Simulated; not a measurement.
Input

```yaml
crystal:
  lattice:
    - [2.6233326676, 0.0, 0.0]
    - [0.0, 2.6233326676, 0.0]
    - [0.0, 0.0, 2.6233326676]
  atoms:
    - { symbol: Nb, position: [0.0, 0.0, 0.0] }
hamiltonian:
  xc: rpbe
  pseudopotentials:
    kind: paw
    paw:
      Nb: "pseudopotentials/Nb.paw"
basis:
  ecutwfc: 420
  fft_grid_basis: typed
kpoints:
  mp_grid: { grid: [13, 13, 13], shift: [0, 0, 0] }
magnetization:
  spin_polarized: false
scf:
  occupations: { method: fermi_dirac, width: 0.1 }
  lower_state_search: "off"
output:
  stress: true
```

and its output:

```
Engine: dft, x86_64-unknown-linux-gnu
Pseudopotentials: kind: paw
Pseudopotential: Nb, paw, valence charge 13, recommended cutoff 420 eV (normal) 
Functional definition: RPBE
  parameter kappa = 0.804
  parameter beta = 0.06672455060314922
  exchange = rpbe_x(kappa = kappa, mu = beta*pi^2/3)
  correlation = pbe_c(beta = beta)
Crystal: 1 atoms, lattice volume = 18.053 Å³
Basis set: ecut = 420 eV, 365 PW (Γ)
Bands: 11, of which v1, the nominal top of the filled ones, is band 7 counted from 1 (6 counted from 0)
Symmetry: 48 space group operations
Space group: Pm-3m (ITA 221), of the structure as read, at distance tolerance 2.6e-5 Å
k-points: 84 of 2197
Non-local potential: Nb, projectors of the file, l = 0: 3, l = 1: 2, l = 2: 2, l = 3: 1
PAW form: soft (Blöchl's): semilocal exchange-correlation on the pseudo side does not see the compensation charge
PAW frozen core: Nb, regenerated for the run's functional, and the local potential with it (the file was generated under x = pbe(κ = 0.804, μ = 0.2195149727645171), c = pbe(β = 0.06672455060314922))
PAW one-centre angular grid: Nb, 590 points (default); XC on 64 Gauss nodes
Initial density: superposition of atomic densities (neutral atoms: chi_scale 0, normalization atom), corrected by the library's trained network
Initial wavefunctions: pseudopotential atomic-orbital guess
Functional: x = rpbe, c = pbe(β = 0.06672455060314922)
SCF iter   1: F=—  HF=-4558.097226 eV  |F-HF|=—  |Δ(HF+E_count)|=         —  Δρ=4.62e-3  dr2=1.17e-3  ethr=1.77e-3  ⟨swp⟩=5.0  Hψ=5411  notcnv=0
SCF iter   2: F=—  HF=-4558.097430 eV  |F-HF|=—  |Δ(HF+E_count)|=   2.04e-4  Δρ=2.67e-3  dr2=3.78e-4  ethr=9.00e-6  ⟨swp⟩=1.8  Hψ=1750  notcnv=0
SCF iter   3: F=—  HF=-4558.097608 eV  |F-HF|=—  |Δ(HF+E_count)|=   1.79e-4  Δρ=1.62e-4  dr2=1.84e-6  ethr=2.91e-6  ⟨swp⟩=2.4  Hψ=1119  notcnv=0
SCF iter   4: F=—  HF=-4558.097610 eV  |F-HF|=—  |Δ(HF+E_count)|=   2.00e-6  Δρ=3.09e-5  dr2=7.37e-8  ethr=1.42e-8  ⟨swp⟩=2.3  Hψ=1245  notcnv=0
iter 5 did not close the SCF: its close was put off for the readings that it lacked (scf_convergence_deferred on its scf_iter line)
SCF iter   5: F=-4558.097611 eV  HF=-4558.097611 eV  |F-HF|=3.72e-9  |Δ(HF+E_count)|=   7.72e-8  Δρ=7.55e-6  dr2=5.38e-9  ethr=5.67e-10  ⟨swp⟩=2.0  Hψ=1399  notcnv=0
SCF iter   6: F=-4558.097611 eV  HF=-4558.097611 eV  |F-HF|=3.37e-11  |Δ(HF+E_count)|=   1.99e-9  Δρ=1.62e-6  dr2=1.69e-10  ethr=4.14e-11  ⟨swp⟩=1.3  Hψ=2789  notcnv=0
SCF 1 converged in 6 iterations: F = -4558.097611 eV  dr2 = 1.69e-10
SCF converged after 6 iterations
Free energy (F): -4558.097611 eV
Harris-Foulkes:  -4558.097611 eV  (|F-HF|=3.37e-11)
Internal energy: -4558.069517 eV  (E = F + TS)
E sigma→0 (E₀):  -4558.083564 eV
Entropy (-TS):   -0.028094 eV (-28.094 meV/atom)
Fermi energy:    17.964616 eV
--- Per-component energies (eV) ---
  E_band       = -68.195553
  E_kinetic    = 398.911564
  E_local      = -743.209240  (includes V_loc(G=0)·N_el)
  E_nonlocal   = 121.381828
  E_hartree    = 238.469291
  E_xc         = -176.600737
  E_vxc        = -214.106588  (∫ρ·V_xc dr)
  E_paw        = -3080.923805  (= ΣΔE_a)
  E_vpaw       = -108.111652  (= ΣTr[D̂ρ^β])
  E_aug_tail   = 0.000007  (compensation charges beyond the density's cutoff)
  E_ewald      = -1316.012498
  E_core_change = -0.085928  (= ΣΔE_core)
  E_smearing   = -0.028094  (= −TS)
  E_closure    = 0.000000  (closes the sum)
  Σ components = -4558.097611   (vs F -4558.097611, Δ=0.00e0)
--- Stress (GPa, compression-positive) ---
       19.985120       0.000000       0.000000
        0.000000      19.985120       0.000000
       -0.000000       0.000000      19.985120
  P = ⅓ Tr σ = 19.9851 GPa (199.851 kbar)
```

Cost: the RPBE equation of state behind this took 0.68 s (wall time) on 2 threads (processor not recorded). The program was a development build.
